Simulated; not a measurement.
# Residual resistivity of an alloy: Au(111) with 4 layers of random Au-Li, 2x2

How strongly does chemical disorder scatter in Au(111) with 4 layers of random Au-Li, 2x2?

Program: an electronic-structure code. Level of theory: plane-wave DFT, PBE, PAW files; ballistic transport by layer matching (Landauer), zero bias; PAW set soft_1. Results are calculated unless marked as measured.

**1. The structure**

The cell holds 40 atoms: 38 Au and 2 Li. Its edges and angles: a = 5.768 Å, b = 5.768 Å, c = 23.605 Å, α = 93.5°, β = 86.5°, γ = 120.0°. It derives from Au. Regions: lead, 24 atoms (24 Au); scattering region, 16 atoms (14 Au and 2 Li). The structure is stacked along c, and the current runs across the ab planes.

**2. With 4 alloy layers**

In 4 layers a share of 0.125 of the sites is given to Li at random. The layers about the cell's end stay perfect and serve as the lead. Energies from -0.05 to 0.05 eV in steps of 0.05 eV are too few for the program's thermal sum, so it prints no conductance; for a metal the transmission near the Fermi level serves, at a fraction of the cost.

Input file input.yaml:

```yaml
crystal:
  lattice:
    - [5.7675164607, 0.0, 0.0]
    - [-2.8837582304, 4.9948157718, 0.0]
    - [1.4418791152, -0.8324692953, 23.5457873532]
  atoms:
    - { symbol: Au, position: [0.9916666667, 0.0083333333, 0.05] }
    - { symbol: Au, position: [0.9916666667, 0.5083333333, 0.05] }
    - { symbol: Au, position: [0.4916666667, 0.0083333333, 0.05] }
    - { symbol: Au, position: [0.4916666667, 0.5083333333, 0.05] }
    - { symbol: Au, position: [0.1416666667, 0.3583333333, 0.15] }
    - { symbol: Au, position: [0.1416666667, 0.8583333333, 0.15] }
    - { symbol: Au, position: [0.6416666667, 0.3583333333, 0.15] }
    - { symbol: Au, position: [0.6416666667, 0.8583333333, 0.15] }
    - { symbol: Au, position: [0.2916666667, 0.2083333333, 0.25] }
    - { symbol: Au, position: [0.2916666667, 0.7083333333, 0.25] }
    - { symbol: Au, position: [0.7916666667, 0.2083333333, 0.25] }
    - { symbol: Au, position: [0.7916666667, 0.7083333333, 0.25] }
    - { symbol: Au, position: [0.9416666667, 0.0583333333, 0.35] }
    - { symbol: Au, position: [0.9416666667, 0.5583333333, 0.35] }
    - { symbol: Au, position: [0.4416666667, 0.0583333333, 0.35] }
    - { symbol: Au, position: [0.4416666667, 0.5583333333, 0.35] }
    - { symbol: Au, position: [0.0916666667, 0.4083333333, 0.45] }
    - { symbol: Au, position: [0.0916666667, 0.9083333333, 0.45] }
    - { symbol: Au, position: [0.5916666667, 0.4083333333, 0.45] }
    - { symbol: Au, position: [0.5916666667, 0.9083333333, 0.45] }
    - { symbol: Au, position: [0.2416666667, 0.2583333333, 0.55] }
    - { symbol: Au, position: [0.2416666667, 0.7583333333, 0.55] }
    - { symbol: Au, position: [0.7416666667, 0.2583333333, 0.55] }
    - { symbol: Au, position: [0.7416666667, 0.7583333333, 0.55] }
    - { symbol: Li, position: [0.8916666667, 0.1083333333, 0.65] }
    - { symbol: Au, position: [0.8916666667, 0.6083333333, 0.65] }
    - { symbol: Au, position: [0.3916666667, 0.1083333333, 0.65] }
    - { symbol: Li, position: [0.3916666667, 0.6083333333, 0.65] }
    - { symbol: Au, position: [0.0416666667, 0.4583333333, 0.75] }
    - { symbol: Au, position: [0.0416666667, 0.9583333333, 0.75] }
    - { symbol: Au, position: [0.5416666667, 0.4583333333, 0.75] }
    - { symbol: Au, position: [0.5416666667, 0.9583333333, 0.75] }
    - { symbol: Au, position: [0.1916666667, 0.3083333333, 0.85] }
    - { symbol: Au, position: [0.1916666667, 0.8083333333, 0.85] }
    - { symbol: Au, position: [0.6916666667, 0.3083333333, 0.85] }
    - { symbol: Au, position: [0.6916666667, 0.8083333333, 0.85] }
    - { symbol: Au, position: [0.8416666667, 0.1583333333, 0.95] }
    - { symbol: Au, position: [0.8416666667, 0.6583333333, 0.95] }
    - { symbol: Au, position: [0.3416666667, 0.1583333333, 0.95] }
    - { symbol: Au, position: [0.3416666667, 0.6583333333, 0.95] }
kpoints:
  mp_grid: { grid: [5, 5, 1] }
hamiltonian:
  xc: pbe
  pseudopotentials: { kind: paw, paw: { folder: soft_1 } }
scf:
  occupations: { method: fermi_dirac, width: 0.1 }
output:
  transmission:
    leads: [[0, 4]]
    kmesh: [10, 10]
    e_range: [-0.05, 0.05]
    de: 0.05
  write_potential: true
  write_density: true
  volumetric_format: npy
```

Run with:

```bash
> dft run input.yaml --threads 4 --pin off --max-ram 15360MiB --backend cpu --events-out ev --progress --plain --runs-dir out
```

Numbers of over 12 decimals in the logs are rounded to 6 here.

What it wrote:

```text
Engine: dft, aarch64-unknown-linux-gnu
Pseudopotentials: kind: paw
Pseudopotential: Au, paw, valence charge 19, recommended cutoff 420 eV (normal), soft_1/Au.paw
Pseudopotential: Li, paw, valence charge 3, recommended cutoff 420 eV (normal), soft_1/Li.paw
Functional definition: PBE
  parameter kappa = 0.804
  parameter beta = 0.066725
  exchange = pbe_x(kappa = kappa, mu = beta*pi^2/3)
  correlation = pbe_c(beta = beta)
Crystal: 40 atoms, lattice volume = 678.300 Å³
Basis set: ecut = 420 eV, 13321 PW (Γ)
Bands: 437, of which v1, the nominal top of the filled ones, is band 364 counted from 1 (363 counted from 0)
Symmetry: 8 space group operations
Space group: P2/m (ITA 10), of the structure as read, at distance tolerance 8.8e-5 Å
k-points: 9 of 25
Non-local potential: Au, projectors of the file, l = 0: 3, l = 1: 2, l = 2: 2, l = 3: 1
Non-local potential: Li, projectors of the file, l = 0: 3, l = 1: 2, l = 2: 1
PAW form: soft (Blöchl's): semilocal exchange-correlation on the pseudo side does not see the compensation charge
PAW one-centre angular grid: Au, 590 points (default); XC on 64 Gauss nodes
PAW one-centre angular grid: Li, 110 points (default); XC on 96 Gauss nodes
Initial density: superposition of atomic densities (chi_scale 0.1, normalization cell, long waves of neutral atoms (reshape's long-wave potential 2.36 eV rms, cloud 2.64 Å wide))
Initial wavefunctions: pseudopotential atomic-orbital guess
Functional: x = pbe(κ = 0.804, μ = 0.219515), c = pbe(β = 0.066725)
SCF iter   1: F=—  HF=-500170.439748 eV  |F-HF|=—  |Δ(HF+E_count)|=         —  Δρ=7.11e-2  dr2=8.75e1  ethr=3.10e-3  ⟨swp⟩=4.4  Hψ=11755  notcnv=0  defer=152
preconditioner: auto → Kerker (q_TF=auto, 2.761 Å⁻¹)  [metal: Δε(μ)=0.007 eV  Ē_g=9.737 eV  σ=0.100 eV  W_gap=0.02  n_scr=254 (ndim 8)  ℏωp=29.2 eV  f_vac=0.002  D(μ)=17.74/eV (n_scr^D=94)]
SCF iter   2: F=—  HF=-500160.290733 eV  |F-HF|=—  |Δ(HF+E_count)|=    1.01e1  Δρ=3.27e-2  dr2=3.32e1  ethr=3.10e-3  ⟨swp⟩=2.3  Hψ=6090  notcnv=0  defer=439
SCF iter   3: F=—  HF=-500157.183669 eV  |F-HF|=—  |Δ(HF+E_count)|=    3.11e0  Δρ=8.08e-3  dr2=6.56e0  ethr=3.10e-3  ⟨swp⟩=2.2  Hψ=5178  notcnv=0  defer=439
SCF iter   4: F=—  HF=-500156.899442 eV  |F-HF|=—  |Δ(HF+E_count)|=   2.84e-1  Δρ=3.27e-3  dr2=1.03e0  ethr=9.02e-4  ⟨swp⟩=1.2  Hψ=4529  notcnv=0  defer=444
SCF iter   5: F=—  HF=-500156.851267 eV  |F-HF|=—  |Δ(HF+E_count)|=   4.82e-2  Δρ=1.78e-3  dr2=5.53e-2  ethr=1.42e-4  ⟨swp⟩=1.2  Hψ=3478  notcnv=0  defer=444
SCF iter   6: F=—  HF=-500156.848770 eV  |F-HF|=—  |Δ(HF+E_count)|=   2.50e-3  Δρ=6.57e-4  dr2=1.64e-2  ethr=7.60e-6  ⟨swp⟩=2.2  Hψ=5070  notcnv=0  defer=444
SCF iter   7: F=—  HF=-500156.848971 eV  |F-HF|=—  |Δ(HF+E_count)|=   2.02e-4  Δρ=2.08e-4  dr2=6.48e-4  ethr=2.25e-6  ⟨swp⟩=1.6  Hψ=3785  notcnv=0  defer=444
SCF iter   8: F=—  HF=-500156.848740 eV  |F-HF|=—  |Δ(HF+E_count)|=   2.32e-4  Δρ=6.04e-5  dr2=1.28e-4  ethr=8.90e-8  ⟨swp⟩=2.4  Hψ=5214  notcnv=0  defer=444
SCF iter   9: F=—  HF=-500156.848714 eV  |F-HF|=—  |Δ(HF+E_count)|=   2.64e-5  Δρ=2.68e-5  dr2=1.49e-5  ethr=1.76e-8  ⟨swp⟩=1.2  Hψ=3474  notcnv=0  defer=444
SCF iter  10: F=—  HF=-500156.848116 eV  |F-HF|=—  |Δ(HF+E_count)|=   5.97e-4  Δρ=7.81e-6  dr2=1.79e-6  ethr=2.05e-9  ⟨swp⟩=2.1  Hψ=5038  notcnv=0  defer=450
SCF iter  11: F=—  HF=-500156.848116 eV  |F-HF|=—  |Δ(HF+E_count)|=   4.69e-8  Δρ=2.59e-6  dr2=1.87e-7  ethr=2.46e-10  ⟨swp⟩=1.3  Hψ=3479  notcnv=0  defer=450
SCF iter  12: F=-500156.848116 eV  HF=-500156.848116 eV  |F-HF|=4.66e-9  |Δ(HF+E_count)|=  4.07e-10  Δρ=9.20e-7  dr2=9.21e-9  ethr=1.37e-11  ⟨swp⟩=9.8  Hψ=15626  notcnv=0
SCF 1 converged in 12 iterations: F = -500156.848116 eV  dr2 = 9.21e-9
  greatest PAW one-centre occupation: 1.000 electrons in one spin orbital (limit 2), on the Au atom at site 26 (counted from 0), in its partial waves of l = 0
transmission: 99 of 930 steps passed
transmission: 189 of 930 steps passed
[...]
transmission: 930 of 930 steps passed
SCF converged after 12 iterations
Free energy (F): -500156.848116 eV
Harris-Foulkes:  -500156.848116 eV  (|F-HF|=4.66e-9)
Internal energy: -500156.387745 eV  (E = F + TS)
E sigma→0 (E₀):  -500156.617931 eV
Entropy (-TS):   -0.460371 eV (-11.509 meV/atom)
Fermi energy:    19.735089 eV
--- Per-component energies (eV) ---
  E_band       = -8602.692676
  E_kinetic    = 22009.090661
  E_local      = -77710.584938  (includes V_loc(G=0)·N_el)
  E_nonlocal   = 3682.124788
  E_hartree    = 34237.327306
  E_xc         = -8208.748317
  E_vxc        = -9972.171853  (∫ρ·V_xc dr)
  E_paw        = -369847.583772  (= ΣΔE_a)
  E_vpaw       = -15085.863148  (= ΣTr[D̂ρ^β])
  E_aug_tail   = 0.065353  (compensation charges beyond the density's cutoff)
  E_ewald      = -104318.078826
  E_smearing   = -0.460371  (= −TS)
  E_closure    = -0.000000  (closes the sum)
  Σ components = -500156.848116   (vs F -500156.848116, Δ=0.00e0)
--- Band table (eV; the first three rows and the last of 9) ---
  k-point 0: bands = [... 360 lower, 19.8524, 20.0609, 20.1915, 20.3093, 20.3283, 20.4440, 20.5422, 20.6184, ... 69 higher]
  k-point 1: bands = [... 360 lower, 19.3434, 19.4600, 19.5064, 19.6677, 19.7576, 19.8767, 19.9654, 20.0688, ... 69 higher]
  k-point 2: bands = [... 360 lower, 19.4682, 19.5335, 19.5726, 19.6394, 19.6591, 19.7996, 19.8897, 20.1165, ... 69 higher]
  k-point 8: bands = [... 360 lower, 19.4743, 19.5037, 19.5705, 19.6011, 19.7088, 19.9627, 20.0349, 20.0772, ... 69 higher]
--- Transmission ---
  basis      : 253 plane waves across, 30 finite elements along
  points     : 31, standing for a mesh of 10 x 10
  energies   : 3 from -0.050000 to 0.050000 eV about the Fermi level, 0.050000 eV apart; the leads are filled to 0.000000 eV, and channels, transmission and decay are at 0.000000 eV
  crystal 0  : Au4, at the sites [0, 4], period 2.3546 Å, over 21.19 Å; its Hamiltonian steps by up to 3.9 meV
    offset         : up to 0.0000 Å between an atom of the period and one for which it stands
    channels       : 3.210000e0 a spin
    conductance    : none, the energies end too early or step too widely for 300 K: set another output.transmission.e_range or a lower de, or, where they end at an eighth of basis.ecutwfc, a higher one
  junction   : crystal 0 to crystal 0, 4.01 to 25.20 Å
    transmission   : 2.677556e0 a spin
    conductance    : none, the energies end too early or step too widely for 300 K: set another output.transmission.e_range or a lower de, or, where they end at an eighth of basis.ecutwfc, a higher one
```

Wall time 7.1 min (4 threads of Arm Neoverse V1, shared host); peak memory 5.3 GiB.

Numbers from this step:

```
free energy                                    : -500156.8481 eV
energy at zero smearing                        : -500156.6179 eV
Fermi energy                                   : 19.74 eV
cell area                                      : 28.81 Å²
transmission per spin nearest the Fermi level  : 2.678
open channels per spin nearest the Fermi level : 3.21
step of the lead's potential                   : 3.9 meV
```

Per spin. The transmission, zone mean by energy, zero at the Fermi level:

```csv
energy (eV),"transmission, zone mean"
-0.0500,2.66
0.0000,2.68
0.0500,2.69
```

Per spin. The open channels, zone mean, lead stays at 3.21 for energy from -0.05 to 0.05 eV.

Transmission over k1 and k2. At 0.0000 eV from the Fermi level.

Ten even steps from '_' (2.11) to '@' (3.32):
```
--@@======**==------
--==@@++++**==------
--==++@@++##====----
====++++____========
++****##______##****
==========____++++==
------====##++@@++==
--------==**++++@@==
--------==**======@@
@@------==++==------
```
Columns: k1 (b1) from -0.5 to 0.4; rows upwards: k2 (b2) from -0.5 to 0.4.

Open channels over k1 and k2. At 0.0000 eV from the Fermi level.

Ten even steps from '_' (3.00) to '@' (4.00):
```
__@@______@@________
____@@____@@________
______@@__@@________
____________________
@@@@@@@@______@@@@@@
____________________
__________@@__@@____
__________@@____@@__
__________@@______@@
@@________@@________
```
Columns: k1 (b1) from -0.5 to 0.4; rows upwards: k2 (b2) from -0.5 to 0.4.

Over the solved energies the transmission per spin lies between 2.66 and 2.69, out of 3.21 channels of the lead on average (up to 3.21).

**3. With 8 alloy layers**

In 8 layers a share of 0.125 of the sites is given to Li at random. A fresh draw is used; the growth of the resistance with length is what counts.

System of this step: Au(111) with 8 layers of random Au-Li, 2x2. The cell holds 56 atoms: 52 Au and 4 Li. Cell: a = 5.768 Å, b = 5.768 Å, c = 33.006 Å, α = 87.5°, β = 92.5°, γ = 120.0°. It derives from Au. Regions: lead, 24 atoms (24 Au); scattering region, 32 atoms (28 Au and 4 Li). The structure is stacked along c, and the current runs across the ab planes.

Input file input.yaml:

```yaml
crystal:
  lattice:
    - [5.7675164607, 0.0, 0.0]
    - [-2.8837582304, 4.9948157718, 0.0]
    - [-1.4418791152, 0.8324692953, 32.9641022945]
  atoms:
    - { symbol: Au, position: [0.005952381, 0.994047619, 0.0357142857] }
    - { symbol: Au, position: [0.005952381, 0.494047619, 0.0357142857] }
    - { symbol: Au, position: [0.505952381, 0.994047619, 0.0357142857] }
    - { symbol: Au, position: [0.505952381, 0.494047619, 0.0357142857] }
    - { symbol: Au, position: [0.1845238095, 0.3154761905, 0.1071428571] }
    - { symbol: Au, position: [0.1845238095, 0.8154761905, 0.1071428571] }
    - { symbol: Au, position: [0.6845238095, 0.3154761905, 0.1071428571] }
    - { symbol: Au, position: [0.6845238095, 0.8154761905, 0.1071428571] }
    - { symbol: Au, position: [0.3630952381, 0.1369047619, 0.1785714286] }
    - { symbol: Au, position: [0.3630952381, 0.6369047619, 0.1785714286] }
    - { symbol: Au, position: [0.8630952381, 0.1369047619, 0.1785714286] }
    - { symbol: Au, position: [0.8630952381, 0.6369047619, 0.1785714286] }
    - { symbol: Au, position: [0.0416666667, 0.9583333333, 0.25] }
    - { symbol: Au, position: [0.0416666667, 0.4583333333, 0.25] }
    - { symbol: Li, position: [0.5416666667, 0.9583333333, 0.25] }
    - { symbol: Au, position: [0.5416666667, 0.4583333333, 0.25] }
    - { symbol: Au, position: [0.2202380952, 0.2797619048, 0.3214285714] }
    - { symbol: Au, position: [0.2202380952, 0.7797619048, 0.3214285714] }
    - { symbol: Au, position: [0.7202380952, 0.2797619048, 0.3214285714] }
    - { symbol: Au, position: [0.7202380952, 0.7797619048, 0.3214285714] }
    - { symbol: Au, position: [0.3988095238, 0.1011904762, 0.3928571429] }
    - { symbol: Au, position: [0.3988095238, 0.6011904762, 0.3928571429] }
    - { symbol: Au, position: [0.8988095238, 0.1011904762, 0.3928571429] }
    - { symbol: Au, position: [0.8988095238, 0.6011904762, 0.3928571429] }
    - { symbol: Au, position: [0.0773809524, 0.9226190476, 0.4642857143] }
    - { symbol: Au, position: [0.0773809524, 0.4226190476, 0.4642857143] }
    - { symbol: Au, position: [0.5773809524, 0.9226190476, 0.4642857143] }
    - { symbol: Au, position: [0.5773809524, 0.4226190476, 0.4642857143] }
    - { symbol: Li, position: [0.255952381, 0.244047619, 0.5357142857] }
    - { symbol: Au, position: [0.255952381, 0.744047619, 0.5357142857] }
    - { symbol: Au, position: [0.755952381, 0.244047619, 0.5357142857] }
    - { symbol: Au, position: [0.755952381, 0.744047619, 0.5357142857] }
    - { symbol: Au, position: [0.4345238095, 0.0654761905, 0.6071428571] }
    - { symbol: Au, position: [0.4345238095, 0.5654761905, 0.6071428571] }
    - { symbol: Au, position: [0.9345238095, 0.0654761905, 0.6071428571] }
    - { symbol: Au, position: [0.9345238095, 0.5654761905, 0.6071428571] }
    - { symbol: Au, position: [0.1130952381, 0.8869047619, 0.6785714286] }
    - { symbol: Au, position: [0.1130952381, 0.3869047619, 0.6785714286] }
    - { symbol: Li, position: [0.6130952381, 0.8869047619, 0.6785714286] }
    - { symbol: Au, position: [0.6130952381, 0.3869047619, 0.6785714286] }
    - { symbol: Au, position: [0.2916666667, 0.2083333333, 0.75] }
    - { symbol: Au, position: [0.2916666667, 0.7083333333, 0.75] }
    - { symbol: Au, position: [0.7916666667, 0.2083333333, 0.75] }
    - { symbol: Li, position: [0.7916666667, 0.7083333333, 0.75] }
    - { symbol: Au, position: [0.4702380952, 0.0297619048, 0.8214285714] }
    - { symbol: Au, position: [0.4702380952, 0.5297619048, 0.8214285714] }
    - { symbol: Au, position: [0.9702380952, 0.0297619048, 0.8214285714] }
    - { symbol: Au, position: [0.9702380952, 0.5297619048, 0.8214285714] }
    - { symbol: Au, position: [0.1488095238, 0.8511904762, 0.8928571429] }
    - { symbol: Au, position: [0.1488095238, 0.3511904762, 0.8928571429] }
    - { symbol: Au, position: [0.6488095238, 0.8511904762, 0.8928571429] }
    - { symbol: Au, position: [0.6488095238, 0.3511904762, 0.8928571429] }
    - { symbol: Au, position: [0.3273809524, 0.1726190476, 0.9642857143] }
    - { symbol: Au, position: [0.3273809524, 0.6726190476, 0.9642857143] }
    - { symbol: Au, position: [0.8273809524, 0.1726190476, 0.9642857143] }
    - { symbol: Au, position: [0.8273809524, 0.6726190476, 0.9642857143] }
kpoints:
  mp_grid: { grid: [5, 5, 1] }
hamiltonian:
  xc: pbe
  pseudopotentials: { kind: paw, paw: { folder: soft_1 } }
scf:
  occupations: { method: fermi_dirac, width: 0.1 }
output:
  transmission:
    leads: [[0, 4]]
    kmesh: [10, 10]
    e_range: [-0.05, 0.05]
    de: 0.05
  write_potential: true
  write_density: true
  volumetric_format: npy
```

What it wrote:

```text
[...]
Crystal: 56 atoms, lattice volume = 949.619 Å³
Basis set: ecut = 420 eV, 18659 PW (Γ)
Bands: 600, of which v1, the nominal top of the filled ones, is band 500 counted from 1 (499 counted from 0)
Symmetry: 2 space group operations
[...]
k-points: 9 of 25 (time reversal used)
[...]
SCF iter   1: F=—  HF=-684705.288293 eV  |F-HF|=—  |Δ(HF+E_count)|=         —  Δρ=7.17e-2  dr2=1.22e2  ethr=3.10e-3  ⟨swp⟩=4.3  Hψ=15992  notcnv=0  defer=318
[...]
SCF iter  12: F=-684686.054639 eV  HF=-684686.054639 eV  |F-HF|=5.04e-8  |Δ(HF+E_count)|=   5.12e-9  Δρ=7.63e-7  dr2=5.50e-8  ethr=1.00e-11  ⟨swp⟩=9.4  Hψ=21393  notcnv=0
SCF 1 converged in 12 iterations: F = -684686.054639 eV  dr2 = 5.50e-8
[...]
transmission: 136 of 1333 steps passed
transmission: 268 of 1333 steps passed
[...]
transmission: 1333 of 1333 steps passed
SCF converged after 12 iterations
Free energy (F): -684686.054639 eV
[...]
Internal energy: -684685.387192 eV  (E = F + TS)
E sigma→0 (E₀):  -684685.720915 eV
Entropy (-TS):   -0.667447 eV (-11.919 meV/atom)
Fermi energy:    19.296504 eV
[...]
--- Band table (eV; the first three rows and the last of 9) ---
  k-point 0: bands = [... 496 lower, 19.4441, 19.6534, 19.8109, 19.9493, 19.9637, 19.9958, 20.0199, 20.0970, ... 96 higher]
  k-point 1: bands = [... 496 lower, 19.0052, 19.0856, 19.1731, 19.2921, 19.3117, 19.3571, 19.4149, 19.4918, ... 96 higher]
  k-point 2: bands = [... 496 lower, 19.0680, 19.0983, 19.1388, 19.2227, 19.2679, 19.3380, 19.4294, 19.5425, ... 96 higher]
  k-point 8: bands = [... 496 lower, 19.0672, 19.1097, 19.1337, 19.1870, 19.1999, 19.3122, 19.3378, 19.7060, ... 96 higher]
--- Transmission ---
  basis      : 253 plane waves across, 43 finite elements along
  points     : 31, standing for a mesh of 10 x 10
[...]
channels       : 3.210000e0 a spin
[...]
junction   : crystal 0 to crystal 0, 0.70 to 31.31 Å
    transmission   : 2.645007e0 a spin
[...]
```

Run time: 14 min. Hardware: 4 threads; peak memory 9.4 GiB.

This step gave:

```
free energy                                   : -684686.0546 eV
energy at zero smearing                       : -684685.7209 eV
Fermi energy                                  : 19.30 eV
transmission per spin nearest the Fermi level : 2.645
step of the lead's potential                  : 6.5 meV
```

Per spin. The transmission, zone mean by energy, zero at the Fermi level:

```csv
energy (eV),"transmission, zone mean"
-0.0500,2.63
0.0000,2.65
0.0500,2.67
```

Over the solved energies the transmission per spin lies between 2.63 and 2.67, out of 3.21 channels of the lead on average (up to 3.21).

[end of part 1 of 2]

[Logs are printed without paths, hosts, clocks, repeated set-up lines and the standing remarks that a program may print on its own settings, such as how far it seeks lower states.]

[Hosts, paths, dates, database ids (printed as entryN), source tags and the programs' standing remarks are cut or masked in the printed files.]
